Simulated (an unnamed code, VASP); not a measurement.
Two plane-wave programs on CaF2

```
Ca F
1.0
     3.87234    0.00000    0.00000
    -1.93617    3.35355    0.00000
     0.00000    0.00000    2.94820
Ca F
1 2
Direct
  0.00000 0.00000 0.00000
  0.33333 0.66667 0.50000
  0.66667 0.33333 0.50000
```

Change from the starting cell: species swapped into the YHg2 type (P6/mmm, No. 191).

Alike in both runs: functional PBE; k mesh 6 × 6 × 6; occupations gaussian, width 0.1 eV; no spin polarisation.

The unnamed code relaxed the structure, and its values are those at the end. VASP's run is a single point on that final structure, the one shown.

|  | VASP | unnamed code |
| --- | --- | --- |
| version | VASP 6.6.1 | unnamed code |
| potentials or method | VASP PAW PBE potentials, release 64 (Ca_sv, F) | scalar-relativistic, plane waves, PAW |
| plane-wave cutoff (eV) | 520 | 420 |
| valence electrons in the cell | 24 | 24 |

```tsv
	VASP	unnamed code	unnamed code less VASP
gap on the k mesh at the Fermi level (eV)	3.15	3.15	+0.007
least direct gap on the mesh (eV)	3.76	3.76	+0.005
pressure (GPa)	0.0	0.0	+0.01
```

A k mesh can miss the band edges.

Run times:

- unnamed code: 8 s of wall time on 1 thread of an Arm Neoverse V2, started by `dft run input.yaml --threads 1 --pin off --max-ram 2048MiB --backend cpu --events-out ev --progress --plain --runs-dir out`.

Each time is that of a single run on a host shared with other jobs, which can slow it. The unnamed code's time covers its whole relaxation, of 7 steps. The unnamed code was a development build.
